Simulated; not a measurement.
Theory: DFT PBE, scalar-relativistic, plane waves, PAW. All cells share a 420 eV cutoff and Γ-centred k meshes spaced about 0.3 Å⁻¹ or finer (0.25 for metals, 2π included). No spin polarisation.

All energies are static (0 K, no zero-point motion).

Two relaxed structures of Zr7Ge:

A.

```xyz
8
Lattice="3.5900 0.0000 0.0000 0.0000 3.5900 0.0000 0.0000 0.0000 13.5732" Properties=species:S:1:pos:R:3 pbc="T T T"
Zr    1.7950    1.7950   12.1503
Zr    1.7950    1.7950    1.4229
Zr    0.0000    0.0000   10.3512
Zr    0.0000    0.0000    3.2220
Zr    1.7950    1.7950    5.0492
Zr    1.7950    1.7950    8.5240
Zr    0.0000    0.0000    6.7866
Ge    0.0000    0.0000    0.0000
```

B.

```xyz
8
Lattice="6.3192 0.0000 0.0000 -3.1596 5.4726 0.0000 0.0000 0.0000 5.0947" Properties=species:S:1:pos:R:3 pbc="T T T"
Zr    0.0000    1.8113    0.0000
Zr   -1.5910    4.5669    0.0000
Zr    1.5910    4.5669    0.0000
Zr    4.6877    2.7065    2.5473
Zr    1.6315    2.7065    2.5473
Zr    3.1596    0.0597    2.5473
Zr    0.0000    0.0000    2.5473
Ge    3.1596    1.8242    0.0000
```

Question: Which is lower in energy, and by how much?

Answer: A is lower, by 22 meV/atom. A has space group P4/mmm (No. 123), 21.9 Å³/atom and no gap on its mesh; B has Zr and Ge ordered on hcp sites, space group P-6m2 (No. 187), 22.0 Å³/atom and no gap. Counting Zr atoms around Ge (those within 1.25 times the shortest such distance or 1.15 times the sum of covalent radii, 1.27 where that leaves under three; a plus sign parts nearer from farther groups), A has Ge 8+2 and B has Ge 12. In A, around Zr on a site of symmetry 4mm lie 1 Zr at 2.85 Å, 4 Ge at 2.91 Å, 4 Zr at 3.11 Å and 5 Zr at 3.59–3.63 Å; around Zr on a second site of symmetry 4mm lie 8 Zr at 3.11–3.13 Å, 1 Ge at 3.22 Å and 5 Zr at 3.56–3.59 Å; Ge has 8 Zr at 2.91 Å, 2 Zr at 3.22 Å and 4 Ge at 3.59 Å; 2 more sites not described. In B, Zr on a site of symmetry mm2 has 10 Zr at 3.13–3.18 Å and 2 Ge at 3.16 Å; Zr on a second site of symmetry mm2 is surrounded by 10 Zr at 3.06–3.26 Å and 2 Ge at 3.10 Å; Ge has 12 Zr at 3.10–3.16 Å; 1 more site not described. Both come from trial cells of a structure search, whose lowest cell (P2/m, 22.0 Å³/atom) lies 20 meV/atom below the lower of the two.

For metals, differences of a few meV/atom aren't resolved. Trial moments fell under 0.15 μB along the way in P4/mmm and P-6m2; another start might hold them. A has imaginary phonons (to 82i cm⁻¹), so it is a saddle point at this level. A kick in its own cell came back all the same. Other cells relaxed within their symmetry can be saddle points. Some structure types and database cells were kept out of the candidates from the start, so a known form may be missing.

Wall time of the runs, where recorded: PBE single point (2 runs, 8 atoms), 40 to 68 s each on one thread; PBE cell relaxation (3 runs, 8 to 16 atoms), 1.8 to 5.6 min each on 1 to 4 threads; PBE phonon run, 27 min on 3 threads. They ran on Arm Neoverse V1. Launch command of the longest: `dft run input.yaml --threads 3 --pin off --max-ram 7680MiB --backend cpu --events-out ev --progress --plain --runs-dir out`. This isn't a like-for-like benchmark. The hosts were shared, and the program was a development build.
